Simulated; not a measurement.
## ZnCd₃O₄: which arrangement of Zn and Cd?

All numbers below come from DFT PBE, scalar-relativistic, plane waves, PAW. All cells share a 420 eV cutoff and Γ-centred k meshes spaced at most about 0.3 Å⁻¹ (about 0.25 or finer for metals, 2π included). No spin polarisation.

All energies are static (0 K, no zero-point motion). Each row is a relaxed arrangement of Zn and Cd on shared sites of the rock salt type. The column n gives the unlike atoms among the 12 nearest shared sites, averaged over those sites; energies count from the lowest row.

```
row       space group    source  atoms  n (of 12)  V (Å³/atom)  gap on mesh (eV)  ΔE (meV/atom)
  1  P4/mmm (No. 123)  invented      8       4.00        12.81                 0              ?
  2   Pm-3m (No. 221)  invented      8       6.00        12.84                 0           30.2
  3  I4/mmm (No. 139)  invented      8       6.00        12.78                 0            0.0
```

The cell of row 1:

```cif
data_structure
_symmetry_space_group_name_H-M 'P4/mmm'
_symmetry_Int_Tables_number 123
_cell_length_a 3.3253
_cell_length_b 3.3253
_cell_length_c 9.2688
_cell_angle_alpha 90.000
_cell_angle_beta 90.000
_cell_angle_gamma 90.000
_cell_volume 102.49
loop_
_atom_site_label
_atom_site_type_symbol
_atom_site_symmetry_multiplicity
_atom_site_Wyckoff_symbol
_atom_site_fract_x
_atom_site_fract_y
_atom_site_fract_z
_atom_site_occupancy
Zn1 Zn 1 c 0.50000 0.50000 0.00000 1
Cd1 Cd 2 g 0.00000 0.00000 0.75847 1
Cd2 Cd 1 d 0.50000 0.50000 0.50000 1
O1 O 1 a 0.00000 0.00000 0.00000 1
O2 O 2 h 0.50000 0.50000 0.23188 1
O3 O 1 b 0.00000 0.00000 0.50000 1
```

**Question.** Estimate the missing energy, and say where the row ranks.

**Answer.** 10.0 meV/atom, above row 3 and below row 2. The count n alone doesn't order these rows. Rows 2 and 3 share n and still differ by 30.2 meV/atom, so farther pairs, strain or a change of electronic state count too. Row 1: Zn is surrounded by 2 O at 2.15 Å and 4 O at 2.35 Å; Cd on a site of symmetry 4mm has 6 O at 2.24–2.40 Å; around Cd on a site of symmetry 4/mmm lie 6 O at 2.35–2.49 Å; O on a site of symmetry 4/mmm has 2 Cd at 2.24 Å and 4 Zn at 2.35 Å; 2 more sites not described.

For metals, differences of a few meV/atom aren't resolved. The zero gap of P4/mmm, Pm-3m, I4/mmm may come from the functional, which often closes small gaps. The lowest form computed is outside the table: P-43m, 49 meV/atom below the lowest row. Only small cells were tried; in real samples the shared sites are often disordered. Some structure types and database cells were kept out of the candidates from the start, so a known form may be missing.

Time and hardware: 4 of the runs behind this (PBE cell relaxation; inputs of 8 atoms) took 54 s to 3.9 min of wall time each, on one thread of Intel Xeon at 2.5 GHz (Skylake/Cascade Lake). Launch command: `dft run input.yaml --threads 1 --pin off --max-ram 2560MiB --backend cpu --events-out ev --progress --plain --runs-dir out`. The hosts were shared with other jobs. The program was a development build.
